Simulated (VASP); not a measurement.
The system is ZrBr.

```
Zr Br
1.0
     0.00000    2.79090    2.79090
     2.79090    0.00000    2.79090
     2.79090    2.79090    0.00000
Zr Br
1 1
Direct
  0.50000 0.50000 0.50000
  0.00000 0.00000 0.00000
```

The cell was built by a generator and needn't be a form met in nature.

- Program: VASP 6.6.1
- Task: single point
- Functional: PBE
- Potentials or basis: VASP PAW PBE potentials, release 64 (Zr_sv, Br)
- Cutoff: 520 eV
- k mesh: 8 × 8 × 8
- Occupations: fermi-dirac, width 0.05 eV
- Spin: no spin polarisation

On this cell: pressure 0.0 GPa; largest force zero by symmetry; band gap on the k mesh none (metal or under the smearing width).

The same run follows on a disturbed copy (atoms moved at random, drawn with an rms of 0.05 Å):

```xyz
2
Lattice="0.0000 2.7909 2.7909 2.7909 0.0000 2.7909 2.7909 2.7909 0.0000" Properties=species:S:1:pos:R:3 pbc="T T T"
Zr    2.8534    2.7835    2.8159
Br   -0.0121   -0.0214    0.0122
```

Q: What does the disturbed cell give?

A: The energy (extrapolated to zero smearing) moves by -0.1 meV/atom; pressure 0.2 GPa; largest force 0.041 eV/Å; band gap on the k mesh none (metal or under the smearing width).

Forces in eV/Å, atoms in the order of the input:
```
Zr  -0.041 -0.001 -0.001
Br   0.041  0.001  0.001
```

Stress tensor (GPa, compression positive):
```
 0.87 -0.03 -0.03
-0.03 -0.10 -0.01
-0.03 -0.01 -0.11
```

Caveats: an odd number of electrons without spin polarisation forces a metal; a magnetic or distorted state may lie lower.

Cost: of two timed runs behind this (PBE single point; inputs of 2 atoms), the shorter took 26 s of wall time and the longer 3.8 min, on one MPI rank of Intel Xeon Platinum 8488C (Sapphire Rapids). Launch command: `mpirun -np 1 vasp_std > vasp.out`. The hosts were shared, so the times are rough.
